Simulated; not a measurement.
# Structure optimisation: rhenium, omega (AlB2-type)

Computed with DFT, BLYP, plane waves (420 eV) with PAW, scalar-relativistic. (PAW data from PBE, frozen cores regenerated.)

k-point mesh 8×8×12, Fermi-Dirac smearing 0.1 eV, no spin polarisation. Cell and atoms relax.

Starting structure:

```xyz
3
Lattice="4.3647 0.0000 0.0000 -2.1823 3.7799 0.0000 0.0000 0.0000 2.6756" Properties=species:S:1:pos:R:3 pbc="T T T"
Re    0.0000    0.0000    0.0000
Re    0.0000    2.5200    1.3378
Re    2.1823    1.2600    1.3378
```

What cell does the relaxation end in?

P6/mmm with a = 4.432 Å, c = 2.787 Å (c/a = 0.629); 15.81 Å³ per atom against 14.71 at the start (7.4 %).

How much energy does the relaxation gain?

88.6 meV per atom.

Time and hardware: the BLYP relaxation behind this (3 atoms in its input) needed 10 s of wall time on 2 threads of Intel Xeon 6975P-C (Granite Rapids). The host was shared, so the time is rough. The program was a development build.
